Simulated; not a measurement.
Level of theory: DFT PBE, scalar-relativistic, plane waves, PAW. All cells share a 420 eV cutoff and Γ-centred k meshes spaced about 0.3 Å⁻¹ or finer (0.25 for metals, 2π included). No spin polarisation.

Temperature and zero-point effects are left out.

Two forms of Sb3Se2 were relaxed alike.

A.

Space group R-3m:H (No. 166). a = 4.252 Å, b = 4.252 Å, c = 52.375 Å, α = 90.00°, β = 90.00°, γ = 120.00°
| atom | site | symmetry | x | y | z |
| --- | --- | --- | --- | --- | --- |
| Sb | 6c | 3m | 0.0000 | 0.0000 | 0.7514 |
| Sb | 6c | 3m | 0.6667 | 0.3333 | 0.7856 |
| Sb | 6c | 3m | 0.6667 | 0.3333 | 0.6828 |
| Se | 6c | 3m | 0.3333 | 0.6667 | 0.7190 |
| Se | 6c | 3m | 0.3333 | 0.6667 | 0.8169 |

B.

Space group P-3m1 (No. 164). a = 4.076 Å, b = 4.076 Å, c = 10.093 Å, α = 90.00°, β = 90.00°, γ = 120.00°
| atom | site | symmetry | x | y | z |
| --- | --- | --- | --- | --- | --- |
| Sb | 1b | -3m. | 0.0000 | 0.0000 | 0.5000 |
| Sb | 2d | 3m. | 0.6667 | 0.3333 | 0.9161 |
| Se | 2d | 3m. | 0.6667 | 0.3333 | 0.3356 |

**Question.** Which is lower in energy, and by how much?

**Answer.** B is lower, by 107 meV/atom. A has space group R-3m (No. 166), 27.3 Å³/atom and no gap on its mesh; B has space group P-3m1 (No. 164), 29.0 Å³/atom and no gap. Counting Se atoms around Sb (those within 1.25 times the shortest such distance or 1.15 times the sum of covalent radii, 1.27 where that leaves under three; a plus sign parts nearer from farther groups; the shortest distance is added where it exceeds 1.18 times the sum of covalent radii; a slash parts the counts of unlike sites), A has Sb 3/3 from 3.1 Å and B has Sb 3+1 from 3.5 Å/6. A and B both hold Sb–Sb nets. The lower one is the more open, so pressure narrows the difference. In A, Sb on its first site has 3 Se at 2.98 Å and 3 Sb at 3.04 Å; Sb on its second site is surrounded by 3 Se at 2.95 Å and 3 Sb at 3.04 Å; Se on its first site has 6 Sb at 2.98–3.10 Å; 2 more sites not described. In B, Sb on a site of symmetry -3m is surrounded by 6 Se at 2.88 Å; Sb on a site of symmetry 3m has 3 Sb at 2.90 Å; around Se lie 3 Sb at 2.88 Å. Both come from trial cells of a structure search, whose lowest cell (anti-tetradymite type, R-3m, 28.6 Å³/atom) lies 25 meV/atom below the lower of the two.

These runs have no spin–orbit coupling, which can matter for Sb. In P-3m1 an odd number of electrons in the primitive cell allows no gap without spin; a larger cell or a magnetic state could open one. Cells relaxed within their symmetry can be saddle points. Some candidate types were left out of the draw beforehand, so a known form may be missing.

Timing: 3 of the runs behind this (PBE cell relaxation; inputs of 5 to 10 atoms) took 88 s to 14 min of wall time each, on one thread of Intel Xeon 6975P-C (Granite Rapids). Launch command: `dft run input.yaml --threads 1 --pin off --max-ram 2560MiB --backend cpu --events-out ev --progress --plain --runs-dir out`. The hosts were shared, and the program was a development build.
